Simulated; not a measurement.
# The Sb2Se3 quintuple layer monolayer under a gate

How does the Sb2Se3 quintuple layer monolayer take up charge from its gate?

Method: plane-wave DFT, PBE-D3(BJ), built-in PAW, in the first sound run; inputs show where later runs differ.

### 1. Starting point

The cell holds 5 atoms: 3 Se and 2 Sb. Its edges and angles: a = 4.070 Å, b = 4.070 Å, c = 45.400 Å, α = 90.0°, β = 90.0°, γ = 120.0°. Vacuum lies along c.

### 2. Relaxing the slab

The starting cell is a guess, so the in-plane lattice and the atoms are relaxed first, with the slab cut off from its images along the normal.

Input file input.yaml:

```yaml
crystal:
  lattice:
    - [4.07, 0.0, 0.0]
    - [-2.035, 3.5247233934, 0.0]
    - [0.0, 0.0, 45.4000000022]
  atoms:
    - { symbol: Se, position: [0.3333333333, 0.6666666667, 0.4207048458] }
    - { symbol: Sb, position: [0.6666666667, 0.3333333333, 0.4570484581] }
    - { symbol: Se, position: [0.0, 0.0, 0.5] }
    - { symbol: Sb, position: [0.3333333333, 0.6666666667, 0.5429515419] }
    - { symbol: Se, position: [0.6666666667, 0.3333333333, 0.5792951542] }
  periodic: [true, true, false]
kpoints:
  mp_grid: { grid: [12, 12, 1] }
hamiltonian:
  xc: pbe
  dispersion: d3bj
scf:
  occupations: { method: fermi_dirac, width: 0.05 }
  convergence: { dr2_threshold: 1.0e-09 }
relax:
  f_tol: 0.004
  max_steps: 90
  cell: {}
output:
  write_potential: true
  write_density: true
  volumetric_format: npy
```

Command:

```sh
> dft run input.yaml --threads 4 --pin off --max-ram 16384MiB --backend cpu --events-out ev --progress --plain --runs-dir out
```

Numbers of over 12 decimals in the logs are rounded to 6 here.

Output:

```text
Warning: relax.cell: scf.convergence.dr2_threshold = 1e-9 eV is looser than the 1.69010275792e-10 eV advised for a relaxation that steers and ends on the stress (1e-10 eV for each atom of the cell: 5, times the square of relax.cell.stress_2d_tol = 0.05 N/m over 17.2 Å (the atoms' height at the walk's start and 5 Å past either face), 2.907e-2 GPa, over a crystal's default 0.05). What an SCF threshold leaves in a stress goes as its square root, and in the free energy as the threshold itself, and one threshold admits the most on a small cell: [figures from the program's tests cut] Set scf.convergence.dr2_threshold to 1.69010275792e-10 eV or tighter. [rest of the remark cut]
Engine: dft, aarch64-unknown-linux-gnu
Pseudopotentials: kind: paw
Pseudopotential: Se, paw, valence charge 16, recommended cutoff 420 eV (normal), Se.paw
Pseudopotential: Sb, paw, valence charge 15, recommended cutoff 420 eV (normal), Sb.paw
Functional definition: PBE
  parameter kappa = 0.804
  parameter beta = 0.066725
  exchange = pbe_x(kappa = kappa, mu = beta*pi^2/3)
  correlation = pbe_c(beta = beta)
Crystal: 5 atoms, lattice volume = 651.291 Å³
Basis set: ecut = 420 eV, 12691 PW (Γ), exchange–correlation on 60×60×640 points (8 copies of the dense FFT grid, shifted against one another)
Bands: 47, of which v1, the nominal top of the filled ones, is band 39 counted from 1 (38 counted from 0)
Symmetry: 12 space group operations
Space group: P-3m1 (ITA 164), of the structure as read, at distance tolerance 8.7e-5 Å
k-points: 19 of 144
Non-local potential: Se, projectors of the file, l = 0: 2, l = 1: 2, l = 2: 3, l = 3: 1
Non-local potential: Sb, projectors of the file, l = 0: 2, l = 1: 2, l = 2: 2, l = 3: 2
PAW form: soft (Blöchl's): semilocal exchange-correlation on the pseudo side does not see the compensation charge
PAW one-centre angular grid: Se, 590 points (default); XC on 64 Gauss nodes
PAW one-centre angular grid: Sb, 590 points (default); XC on 64 Gauss nodes
Initial density: superposition of atomic densities (neutral atoms: chi_scale 0, normalization atom), corrected by the library's trained network
Initial wavefunctions: pseudopotential atomic-orbital guess
Functional: x = pbe(κ = 0.804, μ = 0.219515), c = pbe(β = 0.066725)
SCF iter   1: F=—  HF=-29378.967558 eV  |F-HF|=—  |Δ(HF+E_count)|=         —  Δρ=5.57e-4  dr2=3.85e-3  ethr=1.77e-3  ⟨swp⟩=17.6  Hψ=5273  notcnv=0  defer=7
preconditioner: auto → Resta (q_TF=auto, 1.915 Å⁻¹)  ε∞=1.8  [insulator: Δε(μ)=0.743 eV  Ē_g=8.746 eV  σ=0.050 eV  W_gap=1.00  n_scr=92 (ndim 8)  ℏωp=7.7 eV  f_vac=0.764  D(μ)=0.00/eV (n_scr^D=0)  ε∞_Penn≈1.8  vacuum switching on, ρ_ref=5.5e-3 e/Å³]
SCF iter   2: F=—  HF=-29378.965458 eV  |F-HF|=—  |Δ(HF+E_count)|=   2.10e-3  Δρ=4.53e-4  dr2=1.02e-2  ethr=4.93e-6  ⟨swp⟩=4.4  Hψ=2219  notcnv=0  defer=27
SCF iter   3: F=—  HF=-29378.964802 eV  |F-HF|=—  |Δ(HF+E_count)|=   6.56e-4  Δρ=2.79e-4  dr2=1.67e-3  ethr=4.93e-6  ⟨swp⟩=2.0  Hψ=1029  notcnv=0  defer=27
SCF iter   4: F=—  HF=-29378.964933 eV  |F-HF|=—  |Δ(HF+E_count)|=   1.32e-4  Δρ=9.90e-5  dr2=1.00e-4  ethr=2.14e-6  ⟨swp⟩=1.9  Hψ=958  notcnv=0  defer=27
SCF iter   5: F=—  HF=-29378.965024 eV  |F-HF|=—  |Δ(HF+E_count)|=   9.03e-5  Δρ=3.26e-5  dr2=9.50e-6  ethr=1.28e-7  ⟨swp⟩=3.2  Hψ=1380  notcnv=0  defer=27
SCF iter   6: F=—  HF=-29378.965029 eV  |F-HF|=—  |Δ(HF+E_count)|=   5.19e-6  Δρ=1.07e-5  dr2=1.70e-6  ethr=1.22e-8  ⟨swp⟩=3.4  Hψ=1570  notcnv=0  defer=27
SCF iter   7: F=—  HF=-29378.965068 eV  |F-HF|=—  |Δ(HF+E_count)|=   3.92e-5  Δρ=2.77e-6  dr2=1.20e-7  ethr=2.18e-9  ⟨swp⟩=2.6  Hψ=1482  notcnv=0  defer=27
SCF iter   8: F=—  HF=-29378.965068 eV  |F-HF|=—  |Δ(HF+E_count)|=   2.34e-7  Δρ=1.14e-6  dr2=1.06e-8  ethr=1.54e-10  ⟨swp⟩=3.1  Hψ=1569  notcnv=0  defer=27
SCF iter   9: F=-29378.965068 eV  HF=-29378.965068 eV  |F-HF|=3.34e-9  |Δ(HF+E_count)|=   4.33e-8  Δρ=3.86e-7  dr2=8.80e-10  ethr=1.28e-12  ⟨swp⟩=9.7  Hψ=6901  notcnv=0
SCF 1 converged in 9 iterations: F = -29378.965068 eV  dr2 = 8.80e-10
  greatest PAW one-centre occupation: 1.000 electrons in one spin orbital (limit 2), on the Se atom at site 4 (counted from 0), in its partial waves of l = 2
relax step   1: F+E_penalty+E_count = -29378.96506841 eV  Δ(F+E_penalty+E_count) = +0.000e0 eV  max|allowed force component| = 7.887e-1 eV/Å  Δτ_max = 0.0000 Å  P = -3.604 N/m  Ω = 651.291 Å³  fix = [c, alpha, beta]  reactions: c -0.000 N/m  (9 SCF iters, accepted)
Crystal: 5 atoms, lattice volume = 639.693 Å³
Basis set: ecut = 420 eV, 12547 PW (Γ), exchange–correlation on 60×60×640 points (8 copies of the dense FFT grid, shifted against one another)
Initial density: handed on by an earlier stage of this run
Initial wavefunctions: those handed on with the density
iter 1 solved again at ethr=9.35e-5 eV; its pass at ethr=3.10e-3 eV (dr2=7.29e-2 eV) is discarded
SCF iter   1: F=—  HF=-29379.099736 eV  |F-HF|=—  |Δ(HF+E_count)|=         —  Δρ=2.42e-3  dr2=7.48e-2  ethr=9.35e-5  ⟨swp⟩=3.3  Hψ=4725  notcnv=0
preconditioner: auto → Resta (q_TF=auto, 1.921 Å⁻¹)  ε∞=1.7  [insulator: Δε(μ)=0.485 eV  Ē_g=9.123 eV  σ=0.050 eV  W_gap=0.96  n_scr=80 (ndim 8)  ℏωp=7.8 eV  f_vac=0.773  D(μ)=0.02/eV (n_scr^D=0)  ε∞_Penn≈1.7  vacuum switching on, ρ_ref=6.0e-3 e/Å³]
SCF iter   2: F=—  HF=-29379.106108 eV  |F-HF|=—  |Δ(HF+E_count)|=   6.37e-3  Δρ=1.87e-3  dr2=1.46e-1  ethr=9.35e-5  ⟨swp⟩=4.4  Hψ=1521  notcnv=0
SCF iter   3: F=—  HF=-29379.091371 eV  |F-HF|=—  |Δ(HF+E_count)|=   1.47e-2  Δρ=1.11e-3  dr2=1.35e-2  ethr=9.35e-5  ⟨swp⟩=3.8  Hψ=1442  notcnv=0  defer=1
SCF iter   4: F=—  HF=-29379.090198 eV  |F-HF|=—  |Δ(HF+E_count)|=   1.17e-3  Δρ=3.17e-4  dr2=4.87e-4  ethr=1.74e-5  ⟨swp⟩=2.2  Hψ=1243  notcnv=0  defer=3
SCF iter   5: F=—  HF=-29379.090264 eV  |F-HF|=—  |Δ(HF+E_count)|=   6.52e-5  Δρ=8.04e-5  dr2=3.36e-5  ethr=6.24e-7  ⟨swp⟩=2.8  Hψ=1319  notcnv=0  defer=3
SCF iter   6: F=—  HF=-29379.090261 eV  |F-HF|=—  |Δ(HF+E_count)|=   2.68e-6  Δρ=1.35e-5  dr2=1.09e-6  ethr=4.31e-8  ⟨swp⟩=2.9  Hψ=1652  notcnv=0  defer=3
SCF iter   7: F=—  HF=-29379.090301 eV  |F-HF|=—  |Δ(HF+E_count)|=   4.00e-5  Δρ=4.13e-6  dr2=1.33e-7  ethr=1.40e-9  ⟨swp⟩=3.1  Hψ=1669  notcnv=0  defer=3
SCF iter   8: F=—  HF=-29379.090301 eV  |F-HF|=—  |Δ(HF+E_count)|=   1.66e-7  Δρ=1.56e-6  dr2=1.88e-8  ethr=1.71e-10  ⟨swp⟩=2.9  Hψ=1311  notcnv=0  defer=3
SCF iter   9: F=—  HF=-29379.090301 eV  |F-HF|=—  |Δ(HF+E_count)|=   3.49e-8  Δρ=4.00e-7  dr2=1.60e-9  ethr=2.40e-11  ⟨swp⟩=3.9  Hψ=1896  notcnv=0  defer=3
[...]
SCF iter   3: F=—  HF=-29379.119217 eV  |F-HF|=—  |Δ(HF+E_count)|=   1.31e-2  Δρ=3.45e-4  dr2=3.35e-3  ethr=5.25e-5  ⟨swp⟩=3.5  Hψ=1335  notcnv=0
SCF iter   4: F=—  HF=-29379.118685 eV  |F-HF|=—  |Δ(HF+E_count)|=   5.32e-4  Δρ=9.75e-5  dr2=7.52e-5  ethr=4.29e-6  ⟨swp⟩=2.6  Hψ=1242  notcnv=0  defer=1
SCF iter   5: F=—  HF=-29379.118671 eV  |F-HF|=—  |Δ(HF+E_count)|=   1.31e-5  Δρ=3.97e-5  dr2=7.24e-6  ethr=9.64e-8  ⟨swp⟩=3.1  Hψ=1456  notcnv=0  defer=1
SCF iter   6: F=—  HF=-29379.118717 eV  |F-HF|=—  |Δ(HF+E_count)|=   4.57e-5  Δρ=7.13e-6  dr2=3.26e-7  ethr=9.29e-9  ⟨swp⟩=2.8  Hψ=1499  notcnv=0  defer=1
SCF iter   7: F=—  HF=-29379.118717 eV  |F-HF|=—  |Δ(HF+E_count)|=   3.22e-7  Δρ=1.65e-6  dr2=2.49e-8  ethr=4.18e-10  ⟨swp⟩=3.1  Hψ=1856  notcnv=0  defer=1
SCF iter   8: F=—  HF=-29379.118717 eV  |F-HF|=—  |Δ(HF+E_count)|=   2.48e-8  Δρ=6.45e-7  dr2=2.22e-9  ethr=3.20e-11  ⟨swp⟩=3.0  Hψ=1854  notcnv=0  defer=1
SCF iter   9: F=-29379.118717 eV  HF=-29379.118717 eV  |F-HF|=2.18e-10  |Δ(HF+E_count)|=   4.02e-9  Δρ=1.83e-7  dr2=2.04e-10  ethr=1.28e-12  ⟨swp⟩=11.1  Hψ=5725  notcnv=0
SCF 3 converged in 9 iterations: F = -29379.118717 eV  dr2 = 2.04e-10
  greatest PAW one-centre occupation: 1.000 electrons in one spin orbital (limit 2), on the Se atom at site 2 (counted from 0), in its partial waves of l = 2
relax step   3: F+E_penalty+E_count = -29379.11871744 eV  Δ(F+E_penalty+E_count) = -2.842e-2 eV  max|allowed force component| = 9.813e-3 eV/Å  Δτ_max = 0.0310 Å  P = -0.346 N/m  Ω = 636.205 Å³  energy of the carried Pulay correction = +3.947e-4 eV  fix = [c, alpha, beta]  reactions: c -0.000 N/m  (9 SCF iters, accepted)
[...]
relax step   4: F+E_penalty+E_count = -29379.11991666 eV  Δ(F+E_penalty+E_count) = -1.199e-3 eV  max|allowed force component| = 8.952e-3 eV/Å  Δτ_max = 0.0096 Å  P = -0.069 N/m  Ω = 632.346 Å³  energy of the carried Pulay correction = +4.971e-4 eV  fix = [c, alpha, beta]  reactions: c -0.000 N/m  (7 SCF iters, accepted)
[...]
relax step   5: F+E_penalty+E_count = -29379.11999211 eV  Δ(F+E_penalty+E_count) = -7.546e-5 eV  max|allowed force component| = 3.623e-4 eV/Å  Δτ_max = 0.0029 Å  P = -0.001 N/m  Ω = 631.409 Å³  energy of the carried Pulay correction = +5.221e-4 eV  fix = [c, alpha, beta]  reactions: c -0.000 N/m  (7 SCF iters, accepted)
Basis set: ecut = 420 eV, 12439 PW (Γ), exchange–correlation on 54×54×640 points (8 copies of the dense FFT grid, shifted against one another)
Initial wavefunctions: pseudopotential atomic-orbital guess (no wavefunctions were taken with the density)
iter 1 solved again at ethr=6.07e-7 eV; its pass at ethr=3.10e-3 eV (dr2=4.73e-4 eV) is discarded
SCF iter   1: F=—  HF=-29379.119365 eV  |F-HF|=—  |Δ(HF+E_count)|=         —  Δρ=1.11e-5  dr2=1.21e-7  ethr=6.07e-7  ⟨swp⟩=5.1  Hψ=8421  notcnv=0
eigensolver tolerance schedule: the retry pair's looser diagonalisation over-reported the residual by 3903.78 of it (diagonalisation noise at 3.24 of the residual, at the tolerance the schedule requests for it); recorded, not acted on — ethr = c·dr2/N_el stays at c = 1.0e-1
SCF iter   2: F=—  HF=-29379.119422 eV  |F-HF|=—  |Δ(HF+E_count)|=   5.62e-5  Δρ=6.03e-6  dr2=8.10e-8  ethr=1.55e-10  ⟨swp⟩=5.0  Hψ=2816  notcnv=0
SCF iter   3: F=—  HF=-29379.119422 eV  |F-HF|=—  |Δ(HF+E_count)|=   7.07e-8  Δρ=2.67e-6  dr2=5.17e-8  ethr=1.04e-10  ⟨swp⟩=3.6  Hψ=1584  notcnv=0
SCF iter   4: F=—  HF=-29379.119422 eV  |F-HF|=—  |Δ(HF+E_count)|=   2.18e-8  Δρ=1.54e-6  dr2=7.84e-8  ethr=6.63e-11  ⟨swp⟩=2.1  Hψ=1041  notcnv=0
SCF iter   5: F=—  HF=-29379.119422 eV  |F-HF|=—  |Δ(HF+E_count)|=   6.62e-9  Δρ=6.88e-7  dr2=4.27e-9  ethr=6.63e-11  ⟨swp⟩=1.7  Hψ=992  notcnv=0
SCF iter   6: F=-29379.119422 eV  HF=-29379.119422 eV  |F-HF|=4.37e-10  |Δ(HF+E_count)|=   1.04e-9  Δρ=1.36e-7  dr2=8.84e-11  ethr=1.28e-12  ⟨swp⟩=11.9  Hψ=6533  notcnv=0
SCF 6 converged in 6 iterations: F = -29379.119422 eV  dr2 = 8.84e-11
relax step   6: F+E_penalty+E_count = -29379.11942171 eV  Δ(F+E_penalty+E_count) = +5.704e-4 eV  max|allowed force component| = 2.740e-4 eV/Å  Δτ_max = 0.0000 Å  P = +0.002 N/m  Ω = 631.409 Å³  fix = [c, alpha, beta]  reactions: c +0.000 N/m  stress off target by 2.27e-3 N/m on what of the cell is left free  SCF on the basis re-selected at this cell (its energy is not comparable with the rows above)  (6 SCF iters)
basis re-selected at this cell: Δ(F+E_penalty+E_count) = +5.704e-4 eV, ΔP = +0.003 N/m vs the last step (what re-selecting the basis moved, of the pressure what is left beyond the Pulay correction that the steps carried, after the strain that the cell walked since its last selection, with what the two solves' SCF thresholds leave and, on support functions, any second-order correction that the steps lacked; it is no measure of the basis error at this ecutwfc). The dense FFT grid was sized anew with the basis: this SCF ran on 27×27×320 points, the steps before it on 30×30×320, so part of this shift can come from that change (see relax.cell in the input reference). [rest of the remark cut]
SCF converged after 6 iterations
Free energy (F): -29379.119422 eV
Harris-Foulkes:  -29379.119422 eV  (|F-HF|=4.37e-10)
Internal energy: -29379.119309 eV  (E = F + TS)
E sigma→0 (E₀):  -29379.119365 eV
Entropy (-TS):   -0.000113 eV (-0.023 meV/atom)
Fermi energy:    -5.033983 eV
--- Per-component energies (eV) ---
  E_band       = -2582.307993
  E_kinetic    = 766.685690
  E_local      = -343928.597487  (includes V_loc(G=0)·N_el)
  E_nonlocal   = -1064.597833
  E_hartree    = 171228.096907
  E_xc         = -589.271096
  E_vxc        = -486.324096  (∫ρ·V_xc dr)
  E_paw        = -14881.002531  (= ΣΔE_a)
  E_vpaw       = -325.664733  (= ΣTr[D̂ρ^β])
  E_aug_tail   = -0.001777  (compensation charges beyond the density's cutoff)
  E_ewald      = 159091.212563
  E_disp       = -1.643745  (pairwise vdW)
  E_smearing   = -0.000113  (= −TS)
  E_closure    = -0.000000  (closes the sum)
  Σ components = -29379.119422   (vs F -29379.119422, Δ=0.00e0)
--- Forces (eV/Å), atoms counted from 1 ---
  atom   1  Se    -0.00000000     0.00000000     0.00027396
  atom   2  Sb     0.00000000    -0.00000000    -0.00010263
  atom   3  Se     0.00000000    -0.00000000     0.00000000
  atom   4  Sb    -0.00000000     0.00000000     0.00010263
  atom   5  Se     0.00000000    -0.00000000    -0.00027396
  max |Σ_I F_I| component: 2.31e-18 eV/Å
--- 2D stress c σ (N/m, compression-positive) ---
        0.002271       0.000000       0.000000
        0.000000       0.002271       0.000000
        0.000000       0.000000       0.000000
  P = ½ c Tr σ = 0.0023 N/m
--- Band table (eV; the first three rows and the last of 19) ---
  k-point 0: bands = [... 35 lower, -6.5916, -6.5916, -6.4744, -5.7062, -4.8092, -3.8400, -3.8400, -2.9468, ... 4 higher]
  k-point 1: bands = [... 35 lower, -7.0391, -6.5301, -6.0334, -5.4384, -4.4173, -3.9625, -3.7210, -2.9530, ... 4 higher]
  k-point 2: bands = [... 35 lower, -7.2995, -6.5080, -5.9363, -5.5450, -4.1030, -3.4663, -3.3535, -2.8610, ... 4 higher]
  k-point 18: bands = [... 35 lower, -8.3296, -7.4047, -6.0370, -6.0370, -3.6416, -2.7085, -2.7085, -1.4552, ... 4 higher]
  the weakly bound empty levels are not read free of the cell's end (no_gap_told)
--- Relaxed structure (5 steps of the walk, 5 accepted, 1 SCFs on fresh bases) ---
  F+E_penalty+E_count = -29379.11942171 eV   max|allowed force component| = 2.740e-4 eV/Å   (the final SCF, on the basis selected at the relaxed cell)
  cell:  # Å, volume = 631.4086 Å³
    - [4.007394, 0, 0]
    - [-2.003697, 3.470505, 0]
    - [0, 0, 45.4000000022]
  atoms:
    - { symbol: Se, position: [0.333333, 0.666667, 0.424097] }
    - { symbol: Sb, position: [0.666667, 0.333333, 0.458563] }
    - { symbol: Se, position: [0, 0, 0.500000] }
    - { symbol: Sb, position: [0.333333, 0.666667, 0.541437] }
    - { symbol: Se, position: [0.666667, 0.333333, 0.575903] }
```

Run time: 48 s. Hardware: 4 threads of Arm Neoverse V1, shared host; peak memory 1.4 GiB; 3.1 min of CPU time.

Relaxation path:

| step | energy less that of the first step (eV) | largest force component (eV/Å) | volume (Å³) |
| --- | --- | --- | --- |
| 1 | 0.0000 | 0.7887 | 651.29 |
| 2 | -0.1252 | 0.5254 | 639.69 |
| 3 | -0.1536 | 0.0098 | 636.20 |
| 4 | -0.1548 | 0.0090 | 632.35 |
| 5 | -0.1549 | 0.0004 | 631.41 |
| 6* | -0.1544 | 0.0003 | 631.41 |

Relaxation steps marked * repeat the geometry before them on a plane-wave basis chosen anew for their cell, so energy and pressure can jump there.

The run keeps the 12 symmetry operations that it works with, so distortions that break them were not tested.

| cell as run | before | after | change |
| --- | --- | --- | --- |
| a (Å) | 4.070 | 4.007 | -1.5 % |
| b (Å) | 4.070 | 4.007 | -1.5 % |

The atoms that moved most (Å, along periodic axes as changes of fractional coordinates times the final cell, across vacuum about the mean position):

| atom | dx | dy | dz | length |
| --- | --- | --- | --- | --- |
| Se1 | 0.000 | 0.000 | 0.154 | 0.154 |
| Se5 | 0.000 | 0.000 | -0.154 | 0.154 |
| Sb2 | 0.000 | 0.000 | 0.069 | 0.069 |
| Sb4 | 0.000 | 0.000 | -0.069 | 0.069 |

The relaxed structure:

```cif
data_structure
_symmetry_space_group_name_H-M 'P 1'
_symmetry_Int_Tables_number 1
_cell_length_a 4.0074
_cell_length_b 4.0074
_cell_length_c 45.4000
_cell_angle_alpha 90.000
_cell_angle_beta 90.000
_cell_angle_gamma 120.000
_cell_volume 631.41
loop_
_atom_site_label
_atom_site_type_symbol
_atom_site_fract_x
_atom_site_fract_y
_atom_site_fract_z
_atom_site_occupancy
Se1 Se 0.33333 0.66667 0.42410 1
Sb2 Sb 0.66667 0.33333 0.45856 1
Se3 Se 0.00000 0.00000 0.50000 1
Sb4 Sb 0.33333 0.66667 0.54144 1
Se5 Se 0.66667 0.33333 0.57590 1
```

Numbers from this step:

- energy at zero smearing: -29379.1194 eV

The lattice constant a goes from 4.070 to 4.007 Å.

[end of part 1 of 4]

[Logs are printed without paths, hosts, clocks, repeated set-up lines and the standing remarks that a program may print on its own settings, such as how far it seeks lower states.]

[Hosts, paths, dates, database ids (printed as entryN), source tags and the programs' standing remarks are cut or masked in the printed files.]

[Maps of the electrostatic potential energy from the program leave out the sawtooth potential of an applied field or a dipole correction, so their vacuum need not be flat; planar profiles and work functions include it.]
